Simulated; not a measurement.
Method: DFT PBE, scalar-relativistic, plane waves, PAW. Settings: cutoff 420 eV, Γ-centred meshes spaced at most about 0.3 Å⁻¹, and about 0.25 Å⁻¹ or finer for metals (2π included), Gaussian smearing. No spin polarisation.

All energies are static (0 K, no zero-point motion).

Compare these two cells of Si5C, each relaxed at this level.

1.

Space group F-43m (No. 216). a = 7.011 Å, b = 7.011 Å, c = 7.011 Å, α = 90.00°, β = 90.00°, γ = 90.00°
```
atom  site  symmetry       x       y       z
  Si   16e       .3m  0.6254  0.1254  0.1254
  Si    4c      -43m  0.2500  0.2500  0.2500
   C    4a      -43m  0.0000  0.0000  0.0000
```

2.

Space group Pmmm (No. 47). a = 3.360 Å, b = 3.499 Å, c = 7.369 Å, α = 90.00°, β = 90.00°, γ = 90.00°
| atom | site | symmetry | x | y | z |
| --- | --- | --- | --- | --- | --- |
| Si | 2t | mm2 | 0.5000 | 0.5000 | 0.3375 |
| Si | 2q | mm2 | 0.0000 | 0.0000 | 0.2519 |
| Si | 1f | mmm | 0.5000 | 0.5000 | 0.0000 |
| C | 1a | mmm | 0.0000 | 0.0000 | 0.0000 |

Task: Which is lower in energy, and by how much?

Result: Cell 2 is lower, by 0.85 eV/atom. Cell 1 has space group F-43m (No. 216), 14.4 Å³/atom and no gap on its mesh; cell 2 has space group Pmmm (No. 47), 14.4 Å³/atom and no gap. Counting Si atoms around C (those within 1.25 times the shortest such distance or 1.15 times the sum of covalent radii; the shortest distance is added where it is long for a bond), cell 1 has C 16 from 2.9 Å and cell 2 has C 2. Cell 1 and cell 2 both hold Si–Si bonds in all directions. Even the lower one lies +0.55 eV/atom against the reference forms of the elements (uncorrected), so neither is stable at this level. In cell 1, around Si on a site of symmetry 3m lie 6 Si at 2.47–2.49 Å, 3 C at 2.91 Å and 3 Si at 2.91 Å; Si on a site of symmetry -43m is surrounded by 12 Si at 2.91 Å and 4 C at 3.04 Å; C is surrounded by 16 Si at 2.91–3.04 Å (long contacts). In cell 2, Si on a site of symmetry mm2 has 6 Si at 2.40–2.51 Å; Si on a second site of symmetry mm2 has 1 C at 1.86 Å and 4 Si at 2.51 Å; C is surrounded by 2 Si at 1.86 Å and 4 Si at 2.43 Å; 1 more site not described. Both come from invented guesses. The lowest form computed isn't among them: it has space group P2_1 (No. 4), 15.2 Å³/atom and lies 138 meV/atom below the best shown.

Cells relaxed within their symmetry can be saddle points. Some types were kept out of the candidates beforehand, so the set may lack a known form.

The energy difference follows mainly from how each cell accommodates carbon. Cell 1 has the AuBe5-type arrangement, whose 16-neighbour site suits a large atom. Carbon, the smaller element here, sits in that cage with no Si neighbour closer than 2.91 Å, so the strong, polar Si–C bond is essentially lost. Cell 2 recovers two such bonds at 1.86 Å, close to the length in silicon carbide, while the four contacts at 2.43 Å are at most weak. As both cells occupy 14.4 Å³/atom, the preference reflects bonding rather than packing density.

Cell 2 is still a poor compromise: its linear pair of short bonds does not give carbon the tetrahedral environment it favours with silicon, and its crowded Si sites depart from sp³ bonding, consistent with the missing gap. The P2_1 form, though lower, also remains above the elements. Since silicon carbide is itself stable against the elements, decomposition into silicon and SiC should be more favourable still.
